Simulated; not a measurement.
Computed with DFT PBE, scalar-relativistic, plane waves, PAW. Settings: cutoff 420 eV, Γ-centred meshes spaced at most about 0.3 Å⁻¹, and about 0.25 Å⁻¹ or finer for metals (2π included), Gaussian smearing. Collinear spin in cells that started with moments and kept them past the coarse steps, no spin elsewhere.

Each of these unrelaxed guesses is relaxed in cell and atoms within its symmetry. A guess keeps its type if space group and coordination stay and the shape of the cell changes little (axis ratios within about 15 %, angles within 6°); the volume may change.

1. Ti6C (collinear spin from parallel moments)

```
CELL_PARAMETERS angstrom
5.21188 0.00000 0.00000
-2.60594 4.51362 0.00000
0.00000 0.00000 4.21668
ATOMIC_POSITIONS crystal
Ti 0.32812 0.00000 0.50000
Ti 0.00000 0.32812 0.50000
Ti 0.67188 0.67188 0.50000
Ti 0.67188 0.00000 0.50000
Ti 0.00000 0.67188 0.50000
Ti 0.32812 0.32812 0.50000
C 0.00000 0.00000 0.00000
```

2. AlB2P3

```
CELL_PARAMETERS angstrom
5.82844 0.00000 0.00000
-2.91422 5.04758 0.00000
0.00000 0.00000 3.06607
ATOMIC_POSITIONS crystal
Al 0.00000 0.00000 0.50000
B 0.33333 0.66667 0.50000
B 0.66667 0.33333 0.50000
P 0.50000 0.50000 0.00000
P 0.50000 0.00000 0.00000
P 0.00000 0.50000 0.00000
```

3. AlGeIr3 (collinear spin from parallel moments)

```
CELL_PARAMETERS angstrom
4.50710 0.00000 0.00000
-2.25355 3.90326 0.00000
0.00000 0.00000 4.42344
ATOMIC_POSITIONS crystal
Al 0.00000 0.00000 0.00000
Ge 0.00000 0.00000 0.50000
Ir 0.50000 0.00000 0.50000
Ir 0.00000 0.50000 0.50000
Ir 0.50000 0.50000 0.50000
```

Question: Which keep their type?

Answer: Guesses 2 and 3 keep their type.

```json
{"guess": "1", "kept": "no", "start group": "P6/mmm", "end group": "P6/mmm", "V start (Å³/atom)": "14.2", "V end": "18.1", "b/a and c/a, end over start": "1.00, 0.41", "nearest neighbours start": "C 12, Ti 3", "nearest neighbours end": "C 14, Ti 7"}
{"guess": "2", "kept": "yes", "start group": "P6/mmm", "end group": "P6/mmm", "V start (Å³/atom)": "15.0", "V end": "12.5", "b/a and c/a, end over start": "1.00, 1.02", "nearest neighbours start": "Al 20, B 6, P 4", "nearest neighbours end": "Al 20, B 6, P 4"}
{"guess": "3", "kept": "yes", "start group": "P6/mmm", "end group": "P6/mmm", "V start (Å³/atom)": "15.6", "V end": "23.1", "b/a and c/a, end over start": "1.00, 1.00", "nearest neighbours start": "Al 2, Ge 8, Ir 6", "nearest neighbours end": "Al 2, Ge 8, Ir 6"}
```

Neighbours count within 15 % of an atom's shortest distance; end groups are read at 0.02 Å (0.05 Å in metals).

Spin–orbit coupling, which can matter for Ir, is left out. Cells relaxed within their symmetry can be saddle points.

Time and hardware: 3 of the runs behind this (PBE cell relaxation; inputs of 5 to 7 atoms) took 1.9 to 12 min of wall time each, on one thread of Intel Xeon Gold 6455B (Sapphire Rapids) or Intel Xeon at 2.5 GHz (Skylake/Cascade Lake). Launch command: `dft run input.yaml --threads 1 --pin off --max-ram 2560MiB --backend cpu --events-out ev --progress --plain --runs-dir out`. The hosts were shared with other jobs. The program was a development build.
